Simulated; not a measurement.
Theory: DFT PBE, scalar-relativistic, plane waves, PAW. Settings: cutoff 420 eV, Γ-centred meshes spaced at most about 0.3 Å⁻¹ (2π included), Gaussian smearing. No spin polarisation.

Formation energies are uncorrected and refer to the elements' standard structures at the same level (Cl₂ as a molecule).

These are static total energies at zero pressure. Weakly bound directions are ill-defined at this level, which has no dispersion term (C2/c, R-3m), and this can change margins and order among such cells. Kohn–Sham gaps at this level usually fall short of measured ones.

The competitors are the elements and 1 reference phase of this chemical system (from databases or known types: CdCl2), relaxed at the same level; other known phases may be missing.

Q: Propose a crystal containing Cd and Cl that lies within 0.1 eV/atom of the hull of database phases or under it, with a gap near 3.5 eV.

A: CdCl2, space group C2/c (No. 15), at -1.087 eV/atom against the elements, with a gap of 3.52 eV on its mesh. Cd is surrounded by 4 Cl at 2.52 Å; Cl is surrounded by 2 Cd at 2.52 Å.

```
Cd Cl
1.0
     5.36171   -3.91910    0.00000
     5.36171    3.91910    0.00000
    -4.54399    0.00000    5.36244
Cd Cl
2 4
Direct
  0.00174 0.99826 0.25000
  0.99826 0.00174 0.75000
  0.68045 0.00930 0.34613
  0.99070 0.31955 0.15387
  0.00930 0.68045 0.84613
  0.31955 0.99070 0.65387
```

The lowest competing phase:

| phase | space group | source | share of atoms | ΔE_f (eV/atom) |
| --- | --- | --- | --- | --- |
| CdCl2 | R-3m (No. 166) | COD | 1.0000 | -1.143 |

The candidate lies 56 meV/atom above it (57 meV/atom from unrounded values). The candidate matches no cell in the subsets of the Crystallography Open Database and the Materials Project at hand. It is metastable at best. Checks: no imaginary mode at Γ (other wave vectors untested). Other answers may fit too; this one was computed.
